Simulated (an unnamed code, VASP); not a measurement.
# HgS: VASP beside the unnamed code

POSCAR

```
HgS
1.0
    0.0000000000      2.7573210833      2.7573210833
    2.7573210833      0.0000000000      2.7573210833
    2.7573210833      2.7573210833      0.0000000000
Hg S
1 1
Direct
    0.0000000000      0.0000000000      0.0000000000
    0.5000000000      0.5000000000      0.5000000000
```

File INCAR.step1:

```
SYSTEM = HgS
  ALGO = Normal
  EDIFF = 1E-4
  ENCUT = 520
  GGA = PE
  ISMEAR = -1
  LASPH = .TRUE.
  LCHARG = .FALSE.
  LREAL = .FALSE.
  LWAVE = .TRUE.
  NBANDS = 16
  NELM = 80
  PREC = Accurate
  SIGMA = 0.02
```

INCAR.step2

```
SYSTEM = HgS
  ALGO = Normal
  EDIFF = 1E-6
  ENCUT = 520
  ISIF = 2
  ISMEAR = -1
  ISTART = 1
  LASPH = .TRUE.
  LCHARG = .FALSE.
  LMIXTAU = .TRUE.
  LREAL = .FALSE.
  LWAVE = .FALSE.
  METAGGA = R2SCAN
  NBANDS = 16
  NELM = 80
  PREC = Accurate
  SIGMA = 0.02
```

KPOINTS

```
k-points
0
G
  8 8 8
  0 0 0
```

Input for the unnamed code:

```yaml
crystal:
  lattice:
    - [0.0, 2.7573210833, 2.7573210833]
    - [2.7573210833, 0.0, 2.7573210833]
    - [2.7573210833, 2.7573210833, 0.0]
  atoms:
    - { symbol: Hg, position: [0.0, 0.0, 0.0] }
    - { symbol: S, position: [0.5, 0.5, 0.5] }
kpoints:
  mp_grid: { grid: [8, 8, 8] }
  band_path:
    path:
      - [0.0, 0.0, 0.0]
      - [0.5, 0.0, 0.5]
      - [0.625, 0.25, 0.625]
      - [0.375, 0.375, 0.75]
      - [0.5, 0.5, 0.5]
      - [0.5, 0.25, 0.75]
    npoints: 1
hamiltonian:
  xc: r2scan
scf:
  occupations: { method: fermi_dirac, width: 0.02 }
  n_extra_bands: 4
output:
  forces: true
  stress: true
  eigenvalues: true
```

Alike in both runs: task single point; functional r2SCAN; k mesh 8 × 8 × 8; occupations fermi-dirac, width 0.02 eV; no spin polarisation.

|  | VASP | unnamed code |
| --- | --- | --- |
| version | VASP 6.6.1 | unnamed code |
| potentials or method | VASP PAW PBE potentials, release 64 (Hg, S) | plane waves, PAW |
| plane-wave cutoff (eV) | 520 | 500 |
| valence electrons in the cell | 18 | 26 |

|  | VASP | unnamed code | unnamed code less VASP |
| --- | --- | --- | --- |
| pressure (GPa) | 0.5 | 0.0 | -0.50 |

The two sets of potentials don't hold the same shells in valence.

Caveats: the PAW data sets were made with another functional, which shifts forces and pressure a little (VASP). The runs have no spin-orbit coupling, so splittings on Hg are missing.

Run times:

|  | VASP | unnamed code |
| --- | --- | --- |
| wall time | not given | 1.3 s |
| run on | 1 core | 4 threads |
| processor | Intel Xeon Platinum 8488C (Sapphire Rapids) | Arm Neoverse V1 |
| launch command | `mpirun -np 1 vasp_std > vasp.out` | `dft run input.yaml --threads 4 --pin off --max-ram 7372MiB --backend cpu --events-out ev --progress --plain --runs-dir out` |

Each time is that of a single run on a host shared with other jobs, which can slow it. A run may also have computed things that aren't shown. The unnamed code was a development build.
